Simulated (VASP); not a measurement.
Runs of VASP 6.6.1 on MoSeS. The cell holds a sheet with vacuum, 3 atoms: a = 3.176 Å, b = 3.176 Å, c = 19.200 Å, α = 90.00°, β = 90.00°, γ = 120.00°. The cell was built by a generator and needn't be a form met in nature.

```tsv
task	level	spin	cell	k mesh	cutoff (eV)	dipole correction	grid for exact exchange (PRECFOCK)	screening parameter	exchange at q = 0	gap on the mesh (eV)	largest force (eV/Å)
work function	PBEsol	non-collinear, zero start, SOC	P3m1, 55.91 Å³/atom	12 × 12 × 1	520	yes	-	-	-	-	0.06
work function	HSE06	off	P3m1, 55.91 Å³/atom	6 × 6 × 1	520	yes	Fast	0.2 1/A	-	(a)	0.20
work function	PBE0	off	P3m1, 55.91 Å³/atom	6 × 6 × 1	520	yes	Fast	-	default	2.99	0.18
relaxation of cell and atoms	PBEsol+D3(BJ)	off	relaxed	12 × 12 × 1	600	no	-	-	-	(b)	-
work function	PBEsol	off	P3m1, 55.91 Å³/atom	12 × 12 × 1	520	yes	-	-	-	1.71	0.06
```

Alike in all rows: potentials or basis VASP PAW PBE potentials, release 64 (S, Mo_sv, Se); smearing gaussian 0.03 eV.

Fill in the values left out.

(a) 2.30; (b) 1.72.

Caveats: the PAW data sets were made with another functional, which shifts forces and pressure a little.

A k mesh can miss the band edges, and rows without SOC leave out spin-orbit coupling on Mo, Se.

Run times: 5 timed runs behind this needed 14 s to 1.7 min of wall time each (median 86 s), on 4 MPI ranks of Intel Xeon 6975P-C (Granite Rapids). For example: PBEsol+D3(BJ) cell relaxation, 79 s. Launch command of the longest: `mpirun -np 4 vasp_ncl > vasp.out`. The hosts were shared, so the times are rough.
